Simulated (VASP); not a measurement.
Set up this calculation in VASP 6.6.1, as the native input.

```
Task                   : single point
Functional             : PBEsol
Potentials or basis    : VASP PAW PBE potentials, release 64 (Cu, S)
Cutoff                 : 520 eV
k mesh                 : 6 × 6 × 3
Occupations            : gaussian, width 0.05 eV
Spin                   : collinear spin, typed start
Starting moments       : [1.0, 1.0, 0.0, 0.0] μB
Hubbard terms          : Cu d U = 7.0 eV
Dipole correction      : no
Further INCAR settings : ALGO = Normal; EDIFF = 1e-07; NBANDS = 29
```

The structure of CuS lies in POSCAR:

```
CuS
1.0
    3.4355487200      0.0000000000      0.0000000000
   -1.7177743600      2.9752724700      0.0000000000
    0.0000000000      0.0000000000      6.7058506800
Cu S
2 2
Direct
    0.0000000000      0.0000000000      0.0000000000
    0.0000000000      0.0000000000      0.5000000000
    0.6666666667      0.3333333333      0.2500000000
    0.6666666667      0.3333333333      0.7500000000
```

Measurements of this composition are mostly on another form, of space group No. 194.

The input as run:

INCAR

```
SYSTEM = CuS
PREC     = Accurate       ! precision mode
ENCUT    = 520            ! plane-wave cutoff, eV
EDIFF    = 1E-7           ! SCF threshold, eV
ISMEAR   = 0              ! smearing method
SIGMA    = 0.05           ! smearing width, eV
LREAL    = .FALSE.        ! projectors in reciprocal space
LASPH    = .TRUE.         ! aspherical terms in the spheres
NELM     = 150            ! most SCF steps
ALGO     = Normal         ! electronic algorithm
ISIF     = 2              ! what is computed and relaxed
LWAVE    = .FALSE.        ! write WAVECAR
LCHARG   = .TRUE.         ! write CHGCAR
ISPIN    = 2              ! spin polarisation
MAGMOM   = 1 1 0 0        ! initial moments
LORBIT   = 11             ! projections on sites
LMAXMIX  = 4              ! l up to which the mixer works
LDAU     = .TRUE.         ! DFT+U
LDAUTYPE = 2            
LDAUL    = 2 -1           ! shell
LDAUU    = 7 0            ! U, eV
LDAUJ    = 0 0          
LDAUPRINT= 1            
GGA      = PS             ! functional
LELF     = .TRUE.         ! ELF
LVHAR    = .TRUE.       
NBANDS   = 29             ! bands
```

KPOINTS

```
Automatic mesh
0
G
  6 6 3
  0 0 0
```

Potentials or basis: VASP PAW PBE potentials, release 64 (Cu, S).

Run with:

```bash
$ cat potpaw_PBE.64/Cu/POTCAR potpaw_PBE.64/S/POTCAR > POTCAR
$ mpirun -np 1 vasp_std > vasp.out
```

Results of the run:

```json
{"Pressure": "-13.0 GPa", "Band gap on the k mesh": "none (metal or under the smearing width)", "Net moment": "0.21 μB per cell", "Site moments": "Cu +0.03; S +0.05 μB", "Valence electrons inside the program's atomic spheres": "Cu 9.93; S 3.55"}
```

Caveat: the PAW data sets were made with another functional, which shifts forces and pressure a little.

Run time: 77 s on 1 thread of Intel(R) Xeon(R) Platinum 8488C (Sapphire Rapids) (shared host), peak memory 0.23 GiB.
